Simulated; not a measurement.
# LaHg (Pm-3m): melt, quench and glass, part 3 of 3

What does a liquid and a glass of the formula of LaHg (Pm-3m) look like? Random packing, a short run at 2400 K, a quench and a relaxation.

DFT PBE, scalar-relativistic, plane waves, PAW.

### 12 Frames from the trajectory

Extended XYZ, with forces in eV/Å:

```xyz
18
Lattice="8.537 0.000 0.000 0.000 8.537 0.000 0.000 0.000 8.537" Properties=species:S:1:pos:R:3:forces:R:3 pbc="T T T" time_fs=120.0 T=1852 dE=1.0044
Hg    1.836    1.743    7.534    0.811   -1.018    0.411
Hg    5.586    5.596    4.531   -1.789   -1.484    1.269
Hg    3.756    3.592    2.692    0.972   -0.074    0.305
Hg    1.000    0.374    2.511    0.591    0.314    0.795
Hg    7.571    0.511    7.515    0.499    0.958    1.299
Hg    5.198    0.729    3.876   -0.316    0.422   -2.574
Hg    4.778    7.248    7.682    1.032    0.807   -0.849
Hg    1.408    5.086    4.412    1.613    2.214   -1.019
Hg    7.191    3.874    3.134   -1.236   -0.626   -0.662
La    3.175    4.758    8.065   -1.113   -0.824    0.035
La    7.335    7.701    5.036    1.828    0.059    0.462
La    4.994    2.042    6.270   -0.918    1.400    1.143
La    6.266    3.725    8.423    0.485    0.638    0.834
La    8.622    3.130    5.662   -1.405   -2.198    1.703
La    4.294    6.937    2.076   -0.864   -0.560   -0.167
La    1.016    3.410    1.597   -0.010    0.047   -1.402
La    7.693    6.701    1.847    0.303   -0.102   -1.436
La    2.745    7.820    5.339   -0.483    0.028   -0.146
18
Lattice="8.537 0.000 0.000 0.000 8.537 0.000 0.000 0.000 8.537" Properties=species:S:1:pos:R:3:forces:R:3 pbc="T T T" time_fs=240.0 T=2574 dE=-0.3949
Hg    1.941    1.432    7.681    0.304   -0.357   -0.191
Hg    5.047    5.508    4.842    0.215   -0.525    0.430
Hg    4.003    3.391    2.583    0.194    0.335   -0.014
Hg    0.842    0.256    2.472    0.642    0.688    0.481
Hg    7.619    0.211    7.633    0.254    0.974    0.104
Hg    5.121    0.955    3.717    0.147   -0.442   -0.430
Hg    4.683    7.065    7.977    1.063    0.698   -1.804
Hg    1.426    5.108    4.536    0.382    0.198   -0.589
Hg    7.069    3.874    3.009   -0.733    0.762    1.840
La    3.220    4.437    7.962   -0.616   -0.442   -0.216
La    7.796    7.646    4.881   -1.155   -1.079    0.530
La    5.219    2.220    6.468   -0.870    0.049   -0.152
La    6.703    3.742    8.774   -1.001   -0.510   -2.014
La    8.335    2.950    5.652    0.522   -1.205    1.149
La    3.833    6.978    2.072   -1.327   -0.481    1.285
La    1.060    3.306    1.611    0.644    0.306   -0.219
La    7.424    6.853    1.475    0.232   -0.428   -0.535
La    2.639    7.683    5.246    1.103    1.463    0.344
18
Lattice="8.537 0.000 0.000 0.000 8.537 0.000 0.000 0.000 8.537" Properties=species:S:1:pos:R:3:forces:R:3 pbc="T T T" time_fs=360.0 T=1544 dE=-1.5075
Hg    1.785    1.256    7.828    0.436    0.502    0.321
Hg    5.056    5.606    4.767   -0.722   -1.217    0.415
Hg    4.320    3.362    2.548   -0.677    0.397    0.403
Hg    0.748    0.431    2.820    0.148   -0.066    0.627
Hg    7.771    0.207    7.650   -0.394    0.548   -0.526
Hg    4.884    0.738    3.634    0.573    0.152   -0.462
Hg    5.181    6.930    7.993   -0.520   -0.271   -0.940
Hg    1.236    5.195    4.390    1.735    0.701    0.313
Hg    7.287    3.932    3.331   -1.690    0.367   -0.813
La    2.889    4.651    7.963   -0.255   -0.546   -0.193
La    7.577    7.114    4.871   -0.299    1.128    1.083
La    4.793    2.068    6.474   -0.203   -0.023   -0.033
La    6.341    3.230    8.894    0.463    0.168   -0.152
La    8.158    3.052    5.939    0.771   -1.291    1.373
La    3.533    6.829    2.218   -0.871    0.144   -0.095
La    1.119    3.310    1.806    1.362    0.159   -1.132
La    7.400    6.805    1.386    0.946   -0.367    0.402
La    2.969    7.873    5.650   -0.803   -0.484   -0.592
18
Lattice="8.537 0.000 0.000 0.000 8.537 0.000 0.000 0.000 8.537" Properties=species:S:1:pos:R:3:forces:R:3 pbc="T T T" time_fs=480.0 T=1085 dE=-1.3718
Hg    1.850    1.274    7.821    0.837    0.495   -0.148
Hg    5.173    5.526    4.708   -1.368   -1.764    0.316
Hg    4.153    3.189    2.651    0.372    0.407    0.655
Hg    0.590    0.460    2.749    0.090   -0.387    0.724
Hg    7.834    0.478    7.483   -0.814   -0.996    0.923
Hg    5.067    0.416    3.299    0.200    0.633   -0.233
Hg    5.461    7.026    7.726   -0.802   -0.353   -0.328
Hg    1.424    5.373    4.323   -0.090   -0.051    0.498
Hg    7.246    4.112    3.182    0.111   -0.305    0.325
La    2.939    4.733    7.731   -0.225   -0.303   -0.391
La    7.265    7.374    4.944    1.438    0.655    0.759
La    4.683    2.114    6.209   -0.488   -0.395   -0.235
La    6.330    3.140    9.005    0.078    0.011   -0.577
La    7.768    2.995    6.152    1.217    1.418   -0.513
La    3.334    6.635    2.242   -0.121    0.207   -0.728
La    1.397    3.129    1.679   -0.184    0.856   -0.248
La    7.584    6.642    1.247    0.376    0.143   -0.035
La    3.012    7.874    5.742   -0.627   -0.271   -0.764
18
Lattice="8.537 0.000 0.000 0.000 8.537 0.000 0.000 0.000 8.537" Properties=species:S:1:pos:R:3:forces:R:3 pbc="T T T" time_fs=600.0 T=1044 dE=-1.7719
Hg    2.041    1.263    7.775    0.131    0.200    0.174
Hg    5.143    5.427    4.596   -1.093   -0.732    0.549
Hg    4.095    3.115    2.800    0.497    0.390    0.088
Hg    0.734    0.521    2.968    0.139   -0.064    0.356
Hg    7.897    0.385    7.621   -0.159   -0.429    0.140
Hg    4.943    0.341    3.177    0.318    0.372   -0.126
Hg    5.497    7.024    7.856   -0.899   -0.246   -0.545
Hg    1.389    5.515    4.163   -0.188   -0.926    0.339
Hg    7.106    4.208    2.974    0.252   -1.259    0.053
La    2.999    4.694    7.677   -0.158   -0.388   -0.718
La    7.387    7.336    4.867    0.219    0.323    1.286
La    4.640    2.024    6.211   -0.053   -0.365   -0.464
La    6.282    3.064    8.513   -0.511    0.790    1.325
La    7.841    2.946    6.126    1.320    0.780   -1.067
La    3.212    6.624    1.897    0.356    0.416   -0.437
La    1.342    3.234    1.632   -0.370    0.096   -0.243
La    7.697    6.646    1.395    0.493    0.534   -0.684
La    2.939    7.761    5.442   -0.293    0.508   -0.026
18
Lattice="8.537 0.000 0.000 0.000 8.537 0.000 0.000 0.000 8.537" Properties=species:S:1:pos:R:3:forces:R:3 pbc="T T T" time_fs=720.0 T=413 dE=-2.7804
Hg    2.008    1.477    7.687    0.109   -0.035   -0.278
Hg    5.086    5.440    4.596   -0.174   -0.154    0.728
Hg    4.363    3.277    2.895   -0.020   -0.048   -0.247
Hg    0.758    0.633    3.055    0.043   -0.245    0.199
Hg    7.888    0.384    7.625   -0.098    0.627    0.448
Hg    4.956    0.387    3.261    0.429    0.265   -0.553
Hg    5.356    7.010    7.789   -0.551   -0.174   -0.450
Hg    1.106    5.439    4.052    0.256   -0.191    0.315
Hg    7.183    4.188    2.913    0.320   -0.410    0.008
La    2.756    4.713    7.531   -0.125   -0.358   -0.478
La    7.458    7.550    5.082   -0.792   -0.695    0.287
La    4.582    1.854    5.983    0.002    0.105    0.630
La    6.213    3.147    8.627   -0.253    0.591    0.338
La    7.987    3.007    5.967    0.590    0.073   -0.338
La    3.354    6.682    1.926   -0.085    0.059   -0.424
La    1.581    3.201    1.673   -0.163    0.504   -0.534
La    7.770    6.810    1.297    0.227   -0.169    0.025
La    2.703    7.741    5.408    0.286    0.254    0.324
```

### 13 Relaxing the quenched cell, volume free

Input file input.yaml:

```yaml
crystal:
  lattice:
    - [8.537360372, 0.0, 0.0]
    - [0.0, 8.537360372, 0.0]
    - [0.0, 0.0, 8.537360372]
  atoms:
    - { symbol: Hg, position: [0.2351767474, 0.1729821617, 0.9004412135] }
    - { symbol: Hg, position: [0.5957801485, 0.6371707478, 0.538372983] }
    - { symbol: Hg, position: [0.5110463795, 0.3838082791, 0.3390476639] }
    - { symbol: Hg, position: [0.0887425213, 0.0741075836, 0.3578698567] }
    - { symbol: Hg, position: [0.923885982, 0.0449534522, 0.8931180874] }
    - { symbol: Hg, position: [0.5805332479, 0.0453379338, 0.3819947308] }
    - { symbol: Hg, position: [0.6273956931, 0.8211408176, 0.912364794] }
    - { symbol: Hg, position: [0.1295381792, 0.6370938005, 0.4746005712] }
    - { symbol: Hg, position: [0.8413025976, 0.490558814, 0.3412200147] }
    - { symbol: La, position: [0.3227835828, 0.552027777, 0.8821558259] }
    - { symbol: La, position: [0.8735160693, 0.884289892, 0.5952878936] }
    - { symbol: La, position: [0.5366922373, 0.2171503973, 0.7007496272] }
    - { symbol: La, position: [0.7277006773, 0.3686555323, 0.0105525834] }
    - { symbol: La, position: [0.9355589703, 0.3522523757, 0.6989235097] }
    - { symbol: La, position: [0.3928390416, 0.7826937812, 0.2255873236] }
    - { symbol: La, position: [0.1851671208, 0.3748825159, 0.1959352676] }
    - { symbol: La, position: [0.9100709622, 0.7976427193, 0.1518810695] }
    - { symbol: La, position: [0.3166175328, 0.9066683052, 0.6334329961] }
basis:
  ecutwfc: 420
kpoints:
  mp_grid: { grid: [1, 1, 1] }
hamiltonian:
  xc: pbe
scf:
  occupations: { method: gaussian, width: 0.05 }
output:
  forces: true
  stress: true
  eigenvalues: true
relax:
  adjacent_minimum: "off"
  f_tol: 0.05
  max_steps: 45
  cell: { stress_tol: 0.3, fix: [shape] }
```

Run with:

```
$ dft run input.yaml --threads 8 --pin off --max-ram 14336MiB --backend cpu --events-out ev --progress --plain --runs-dir out
```

Output:

```text
Warning: RAYON_NUM_THREADS=8 ignored (pool sized by the plan → 8); use --threads N
[... 9 set-up lines as earlier in the session ...]
Crystal: 18 atoms, lattice volume = 622.259 Å³
Basis set: ecut = 420 eV, 12149 PW (Γ), exchange–correlation on 120×120×120 points (8 copies of the dense FFT grid, shifted against one another)
Bands: 168, of which v1, the nominal top of the filled ones, is band 140 counted from 1 (139 counted from 0)
[... 2 set-up lines as earlier in the session ...]
k-points: 1
[... 8 set-up lines as earlier in the session ...]
SCF iter   1: F=—  HF=-180574.754816 eV  |F-HF|=—  |Δ(HF+E_count)|=         —  Δρ=7.19e-3  dr2=7.06e-1  ethr=1.77e-3  ⟨swp⟩=11.0  Hψ=853  notcnv=0
preconditioner: auto → Resta (q_TF=auto, 2.387 Å⁻¹)  ε∞=5.4  [insulator: Δε(μ)=0.165 eV  Ē_g=9.770 eV  σ=0.050 eV  W_gap=0.51  n_scr=146 (ndim 8)  ℏωp=20.5 eV  f_vac=0.005  D(μ)=23.99/eV (n_scr^D=178)  ε∞_Penn≈5.4]
SCF iter   2: F=—  HF=-180574.657145 eV  |F-HF|=—  |Δ(HF+E_count)|=   9.77e-2  Δρ=4.21e-3  dr2=2.03e-1  ethr=2.53e-4  ⟨swp⟩=4.0  Hψ=352  notcnv=0  defer=20
SCF iter   3: F=—  HF=-180574.647250 eV  |F-HF|=—  |Δ(HF+E_count)|=   9.90e-3  Δρ=2.53e-3  dr2=1.52e-1  ethr=7.27e-5  ⟨swp⟩=3.0  Hψ=180  notcnv=0  defer=20
SCF iter   4: F=—  HF=-180574.642566 eV  |F-HF|=—  |Δ(HF+E_count)|=   4.68e-3  Δρ=1.22e-3  dr2=6.69e-2  ethr=5.44e-5  ⟨swp⟩=3.0  Hψ=180  notcnv=0  defer=20
SCF iter   5: F=—  HF=-180574.639052 eV  |F-HF|=—  |Δ(HF+E_count)|=   3.51e-3  Δρ=5.51e-4  dr2=9.28e-3  ethr=2.40e-5  ⟨swp⟩=2.0  Hψ=170  notcnv=0  defer=20
SCF iter   6: F=—  HF=-180574.638842 eV  |F-HF|=—  |Δ(HF+E_count)|=   2.10e-4  Δρ=2.66e-4  dr2=1.57e-3  ethr=3.33e-6  ⟨swp⟩=2.0  Hψ=170  notcnv=0  defer=20
SCF iter   7: F=—  HF=-180574.638792 eV  |F-HF|=—  |Δ(HF+E_count)|=   5.00e-5  Δρ=1.18e-4  dr2=1.36e-4  ethr=5.62e-7  ⟨swp⟩=2.0  Hψ=288  notcnv=0  defer=20
SCF iter   8: F=—  HF=-180574.639022 eV  |F-HF|=—  |Δ(HF+E_count)|=   2.30e-4  Δρ=4.87e-5  dr2=3.58e-5  ethr=4.86e-8  ⟨swp⟩=3.0  Hψ=232  notcnv=0  defer=20
SCF iter   9: F=—  HF=-180574.638725 eV  |F-HF|=—  |Δ(HF+E_count)|=   2.97e-4  Δρ=2.13e-5  dr2=8.37e-6  ethr=1.28e-8  ⟨swp⟩=2.0  Hψ=188  notcnv=0  defer=20
SCF iter  10: F=—  HF=-180574.638726 eV  |F-HF|=—  |Δ(HF+E_count)|=   8.90e-7  Δρ=1.11e-5  dr2=3.27e-6  ethr=3.00e-9  ⟨swp⟩=2.0  Hψ=170  notcnv=0  defer=20
SCF iter  11: F=—  HF=-180574.638726 eV  |F-HF|=—  |Δ(HF+E_count)|=   1.67e-7  Δρ=6.48e-6  dr2=1.34e-6  ethr=1.17e-9  ⟨swp⟩=2.0  Hψ=289  notcnv=0  defer=20
SCF iter  12: F=—  HF=-180574.638726 eV  |F-HF|=—  |Δ(HF+E_count)|=   2.62e-9  Δρ=2.74e-6  dr2=1.42e-7  ethr=4.79e-10  ⟨swp⟩=2.0  Hψ=162  notcnv=0  defer=20
SCF iter  13: F=—  HF=-180574.638726 eV  |F-HF|=—  |Δ(HF+E_count)|=   3.93e-8  Δρ=2.22e-6  dr2=2.38e-7  ethr=3.58e-11  ⟨swp⟩=19.0  Hψ=1000  notcnv=0
SCF iter  14: F=-180574.638726 eV  HF=-180574.638726 eV  |F-HF|=1.40e-9  |Δ(HF+E_count)|=   1.13e-8  Δρ=7.55e-7  dr2=7.12e-9  ethr=3.58e-11  ⟨swp⟩=3.0  Hψ=450  notcnv=0
SCF 1 converged in 14 iterations: F = -180574.638726 eV  dr2 = 7.12e-9
relax step   1: F+E_penalty+E_count = -180574.63872615 eV  Δ(F+E_penalty+E_count) = +0.000e0 eV  max|allowed force component| = 8.127e-1 eV/Å  Δτ_max = 0.0000 Å  P = -0.660 GPa  Ω = 622.259 Å³  fix = [alpha, beta, gamma, b/a, c/a]  reactions: b/a +0.783, c/a +1.104 GPa; alpha -1.238, beta -0.120, gamma -1.858 GPa/rad  (14 SCF iters, dr2 threshold 1.00e-7 eV, accepted)
[... from here on, the SCF cycles and remarks between the steps are left out, and one step in 5 is shown ...]
relax step   2: F+E_penalty+E_count = -180575.60818009 eV  Δ(F+E_penalty+E_count) = -9.695e-1 eV  max|allowed force component| = 4.625e-1 eV/Å  Δτ_max = 0.1948 Å  P = -0.371 GPa  Ω = 607.751 Å³  energy of the carried Pulay correction = +1.877e-3 eV  fix = [alpha, beta, gamma, b/a, c/a]  reactions: b/a +0.827, c/a +0.976 GPa; alpha -1.252, beta -0.054, gamma -1.742 GPa/rad  (11 SCF iters, dr2 threshold 1.80e-6 eV, accepted)
relax step   5: F+E_penalty+E_count = -180577.35841140 eV  Δ(F+E_penalty+E_count) = -5.793e-1 eV  max|allowed force component| = 4.612e-1 eV/Å  Δτ_max = 0.1962 Å  P = -0.152 GPa  Ω = 585.946 Å³  energy of the carried Pulay correction = +4.783e-3 eV  fix = [alpha, beta, gamma, b/a, c/a]  reactions: b/a +1.176, c/a +1.147 GPa; alpha -1.365, beta -0.032, gamma -0.741 GPa/rad  (10 SCF iters, dr2 threshold 1.80e-6 eV, accepted)
relax step  10: F+E_penalty+E_count = -180579.27030792 eV  Δ(F+E_penalty+E_count) = -2.175e-1 eV  max|allowed force component| = 2.462e-1 eV/Å  Δτ_max = 0.1965 Å  P = +0.038 GPa  Ω = 561.529 Å³  energy of the carried Pulay correction = +8.164e-3 eV  fix = [alpha, beta, gamma, b/a, c/a]  reactions: b/a +1.455, c/a +0.986 GPa; alpha -0.929, beta +0.122, gamma +1.271 GPa/rad  (9 SCF iters, dr2 threshold 1.80e-6 eV, accepted)
relax step  15: F+E_penalty+E_count = -180579.93280474 eV  Δ(F+E_penalty+E_count) = -1.415e-1 eV  max|allowed force component| = 2.137e-1 eV/Å  Δτ_max = 0.1952 Å  P = +0.049 GPa  Ω = 559.097 Å³  energy of the carried Pulay correction = +8.509e-3 eV  fix = [alpha, beta, gamma, b/a, c/a]  reactions: b/a +0.782, c/a +1.239 GPa; alpha -0.652, beta +0.674, gamma +0.342 GPa/rad  (9 SCF iters, dr2 threshold 1.80e-6 eV, accepted)
relax step  20: F+E_penalty+E_count = -180580.27174935 eV  Δ(F+E_penalty+E_count) = -3.134e-2 eV  max|allowed force component| = 9.212e-2 eV/Å  Δτ_max = 0.0952 Å  P = +0.000 GPa  Ω = 558.935 Å³  energy of the carried Pulay correction = +8.532e-3 eV  fix = [alpha, beta, gamma, b/a, c/a]  reactions: b/a +0.919, c/a +0.292 GPa; alpha -0.377, beta +0.984, gamma -0.156 GPa/rad  (11 SCF iters, accepted)
relax step  25: F+E_penalty+E_count = -180580.48426153 eV  Δ(F+E_penalty+E_count) = -4.303e-2 eV  max|allowed force component| = 7.525e-2 eV/Å  Δτ_max = 0.1944 Å  P = -0.039 GPa  Ω = 553.347 Å³  energy of the carried Pulay correction = +9.329e-3 eV  fix = [alpha, beta, gamma, b/a, c/a]  reactions: b/a +1.166, c/a -0.482 GPa; alpha -0.252, beta +0.535, gamma -0.674 GPa/rad  (9 SCF iters, dr2 threshold 1.09e-6 eV, accepted)
relax step  30: F+E_penalty+E_count = -180580.62393765 eV  Δ(F+E_penalty+E_count) = -1.580e-2 eV  max|allowed force component| = 5.619e-2 eV/Å  Δτ_max = 0.0952 Å  P = +0.085 GPa  Ω = 546.669 Å³  energy of the carried Pulay correction = +1.029e-2 eV  fix = [alpha, beta, gamma, b/a, c/a]  reactions: b/a +1.302, c/a -0.677 GPa; alpha +0.247, beta +0.111, gamma -0.877 GPa/rad  (8 SCF iters, dr2 threshold 1.45e-6 eV, accepted)
relax step  35: F+E_penalty+E_count = -180580.58215045 eV  Δ(F+E_penalty+E_count) = +8.585e-2 eV  max|allowed force component| = 4.376e-1 eV/Å  Δτ_max = 0.1662 Å  P = +0.063 GPa  Ω = 554.391 Å³  energy of the carried Pulay correction = +9.179e-3 eV  fix = [alpha, beta, gamma, b/a, c/a]  (9 SCF iters, dr2 threshold 1.80e-6 eV, rejected (line search))
relax step  40: F+E_penalty+E_count = -180580.76369242 eV  Δ(F+E_penalty+E_count) = -1.737e-2 eV  max|allowed force component| = 1.940e-1 eV/Å  Δτ_max = 0.0908 Å  P = -0.111 GPa  Ω = 562.785 Å³  energy of the carried Pulay correction = +7.987e-3 eV  fix = [alpha, beta, gamma, b/a, c/a]  reactions: b/a +0.891, c/a +0.102 GPa; alpha +0.302, beta -0.328, gamma -0.812 GPa/rad  (8 SCF iters, dr2 threshold 1.80e-6 eV, accepted)
relax step  45: F+E_penalty+E_count = -180580.84691726 eV  Δ(F+E_penalty+E_count) = -5.390e-3 eV  max|allowed force component| = 5.227e-2 eV/Å  Δτ_max = 0.0524 Å  P = -0.007 GPa  Ω = 562.661 Å³  energy of the carried Pulay correction = +8.004e-3 eV  fix = [alpha, beta, gamma, b/a, c/a]  reactions: b/a +0.962, c/a -0.286 GPa; alpha +0.460, beta -0.406, gamma -0.816 GPa/rad  (10 SCF iters, accepted)
Step failed. What follows is not a result of the run: it is the report of the last solve that finished, which converged after 10 SCF iterations.
Free energy (F): -180580.846917 eV
Harris-Foulkes:  -180580.846917 eV  (|F-HF|=1.22e-9)
Internal energy: -180580.818708 eV  (E = F + TS)
E sigma→0 (E₀):  -180580.832813 eV
Entropy (-TS):   -0.028209 eV (-1.567 meV/atom)
Fermi energy:    12.244315 eV
--- Per-component energies (eV) ---
  E_band       = -4362.671255
  E_kinetic    = 7165.182839
  E_local      = -32786.607660  (includes V_loc(G=0)·N_el)
  E_nonlocal   = 1484.922598
  E_hartree    = 14003.519371
  E_xc         = -3245.865320
  E_vxc        = -3699.494361  (∫ρ·V_xc dr)
  E_paw        = -138236.354129  (= ΣΔE_a)
  E_vpaw       = -4533.719884  (= ΣTr[D̂ρ^β])
  E_aug_tail   = 0.007165  (compensation charges beyond the density's cutoff)
  E_ewald      = -28965.623570
  E_smearing   = -0.028209  (= −TS)
  E_closure    = -0.000000  (closes the sum)
  Σ components = -180580.846917   (vs F -180580.846917, Δ=0.00e0)
--- Forces (eV/Å), atoms counted from 1 ---
  atom   1  Hg     0.01736266     0.00074172    -0.01727611
  atom   2  Hg     0.00283229    -0.01361149     0.02067815
  atom   3  Hg    -0.01954997     0.00273769    -0.00395535
  atom   4  Hg    -0.01045795     0.01691823    -0.01206025
  atom   5  Hg     0.00862805     0.01507369    -0.00591923
  atom   6  Hg     0.02217946     0.01041440    -0.00388729
  atom   7  Hg    -0.00292787    -0.01911915    -0.01198571
  atom   8  Hg    -0.00711400    -0.01073142     0.00976278
  atom   9  Hg     0.00454097    -0.01415880     0.02804982
  atom  10  La     0.02437167    -0.01042149    -0.03665811
  atom  11  La    -0.00833707    -0.02036966    -0.00009588
  atom  12  La    -0.01774684     0.01210355    -0.00898776
  atom  13  La     0.01657407    -0.01082425     0.01071987
  atom  14  La     0.00654331    -0.05227174    -0.00204956
  atom  15  La    -0.01003463     0.03342530     0.00217753
  atom  16  La    -0.02219111    -0.01345710     0.02822934
  atom  17  La    -0.00551798     0.04164261     0.00011661
  atom  18  La     0.00088339     0.03190216     0.00310693
  max |Σ_I F_I| component: 3.84e-5 eV/Å
--- Stress (GPa, compression-positive) ---
       -0.705478       0.816224       0.405853
        0.816225       0.932382      -0.460154
        0.405853      -0.460154      -0.314875
  P = ⅓ Tr σ = -0.0293 GPa (-0.293 kbar)
--- Band table (eV) ---
[... 1 line left out ...]
End of that report.
Error: variable-cell relaxation did not converge after 45 steps: max|allowed force component| = 5.23e-2 eV/Å (threshold 5.0e-2), largest principal stress residual = 6.72e-3 GPa on the free part of the cell (threshold 3.0e-1). Raise `relax.max_steps` over both its present limit and 45, loosen the thresholds, or start from a cell closer to the target (`relax.cell.p_target` or `relax.cell.sigma_target`). Where this run's directory can be resumed (`checkpoint.write`), a resume goes on for up to `relax.max_steps` more
```

It took 1.9 min on 8 threads of Arm Neoverse V1, shared host; peak memory 0.76 GiB.

The steps of the relaxation, one in 2:

| step | energy from step 1 (eV/cell) | largest force component (eV/Å) | pressure (GPa) | volume (Å³) |
| --- | --- | --- | --- | --- |
| 1 | 0.0000 | 0.8127 | -0.66 | 622.26 |
| 3 | -1.6024 | 0.3677 | 0.07 | 595.52 |
| 5 | -2.7197 | 0.4612 | -0.15 | 585.95 |
| 7 | -3.7423 | 0.2656 | -0.09 | 571.45 |
| 9 | -4.4141 | 0.1982 | 0.00 | 563.30 |
| 11 | -4.7980 | 0.2499 | 0.04 | 561.31 |
| 13 | -5.0466 | 0.2065 | 0.06 | 560.37 |
| 15 | -5.2941 | 0.2137 | 0.05 | 559.10 |
| 17 | -5.5411 | 0.1403 | 0.07 | 557.81 |
| 19x | -5.5379 | 0.4332 | 0.08 | 559.55 |
| 21 | -5.6578 | 0.1000 | -0.01 | 558.97 |
| 23 | -5.7505 | 0.1398 | -0.04 | 557.41 |
| 25 | -5.8455 | 0.0752 | -0.04 | 553.35 |
| 27 | -5.9279 | 0.1430 | -0.04 | 548.21 |
| 29 | -5.9694 | 0.1524 | -0.02 | 547.96 |
| 31x | -5.9580 | 0.2460 | 0.21 | 547.25 |
| 33 | -6.0120 | 0.1203 | 0.05 | 550.20 |
| 35x | -5.9434 | 0.4376 | 0.06 | 554.39 |
| 37 | -6.0620 | 0.0650 | -0.02 | 555.51 |
| 39 | -6.1076 | 0.2618 | -0.06 | 561.04 |
| 41x | -6.1182 | 0.4213 | 0.21 | 558.81 |
| 43 | -6.1956 | 0.0613 | 0.03 | 561.36 |
| 45 | -6.2082 | 0.0523 | -0.01 | 562.66 |

Step 1 is the start. 5 steps were tried and not accepted (marked x). After 45 steps the program gave up without meeting its thresholds.

| input's cell | before | last step | change |
| --- | --- | --- | --- |
| a (Å) | 8.537 | 8.256 | -3.3 % |
| b (Å) | 8.537 | 8.256 | -3.3 % |
| c (Å) | 8.537 | 8.256 | -3.3 % |
| volume (Å³/atom) | 34.57 | 31.26 | -9.6 % |

Largest move: Hg7, 2.71 Å, apart from the change of the cell.

### 14 Outcome

What follows sums up all 3 parts.

| quantity | value |
| --- | --- |
| liquid: length | 240 steps of 3 fs |
| liquid: temperature, first and last step | 2267 and 2339 K |
| liquid: temperature, second half | mean 2443 K, from 1616 to 3351 K |
| liquid: potential energy, second half | +230 meV/atom from this run's first step |
| quench: length | 240 steps of 3 fs |
| quench: temperature, first and last step | 2267 and 413 K |
| quench: temperature, second half | mean 908 K, from 244 to 1776 K |
| quench: potential energy, second half | -98 meV/atom from this run's first step |

In words: Liquid: Against a set 2400 K the second half averages 2443 K with a spread of 322 K (in equilibrium 18 atoms would scatter by about 462 K, over a far longer run). Over the second half La atoms stand 0.7 Å (root mean square) from where they began, and the farthest move is 1.7 Å. No element travels much more than 1 Å, so the liquid hasn't yet diffused. Quench: The set-point goes from 2400 to 300 K in 720 fs, and the last tenth of the run averages 481 K. Such a rate, of order 10^15 K/s, is far beyond any furnace or quench, and the atoms lag the set-point. Over the second half La atoms stand 0.7 Å (root mean square) from where they began, and the farthest move is 1.5 Å. The final relaxation didn't converge, so no glass was obtained. The runs last under a picosecond at the zone centre alone, so the structures keep a memory of the random packing. Spin–orbit coupling is left out.
